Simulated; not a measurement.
# C₄N and its competing phases

Computed with an electronic-structure code, DFT PBE, scalar-relativistic, plane waves, PAW. Settings: cutoff 420 eV, Γ-centred meshes spaced at most about 0.3 Å⁻¹, and about 0.25 Å⁻¹ or finer for metals (2π included), Gaussian smearing. No spin polarisation.

Formation energies are uncorrected and refer to the elements' standard structures at the same level (N₂ as a molecule).

These are static total energies at zero pressure. No dispersion correction is applied, so the spacing and binding between layers, chains or molecules are poorly described. An odd number of electrons in the primitive cell allows no gap without spin; a larger cell or a magnetic state could open one. The reference form of C is held partly by dispersion forces, which this level lacks.

The competitors are the elements and 2 reference phases of this chemical system (from databases or known types: C3N4, CN), relaxed at the same level; other known phases may be missing.

The candidate was reached from: 4-, 5-connected net, elements by coordination.

```cif
data_structure
_symmetry_space_group_name_H-M 'C2/m'
_symmetry_Int_Tables_number 12
_cell_length_a 4.9286
_cell_length_b 7.6834
_cell_length_c 3.6021
_cell_angle_alpha 90.000
_cell_angle_beta 95.269
_cell_angle_gamma 90.000
_cell_volume 135.83
loop_
_atom_site_label
_atom_site_type_symbol
_atom_site_symmetry_multiplicity
_atom_site_Wyckoff_symbol
_atom_site_fract_x
_atom_site_fract_y
_atom_site_fract_z
_atom_site_occupancy
C1 C 4 i 0.12375 0.00000 0.54134 1
C2 C 4 i 0.59391 0.00000 0.34871 1
N1 N 2 b 0.50000 0.00000 0.00000 1
```

**Question.** Is it stable, and against what?

**Answer.** Not stable. Its formation energy is 0.868 eV/atom. The lowest competing mixture at this composition is this:

```csv
phase,space group,source,share of atoms,ΔE_f (eV/atom)
C,-,element,0.8000,-0.0002
N₂ gas,-,element,0.2000,0.000
```

The lowest database cell of C (-0.0002) lies slightly below the reference, hence the non-zero entry.

The mixture lies at 0.000 eV/atom, and the candidate lies 0.87 eV/atom above it. The candidate matches no cell in the subsets of the Crystallography Open Database and the Materials Project at hand. Such a cell could exist only far from equilibrium. It holds C–C chains (shortest 1.23 Å).
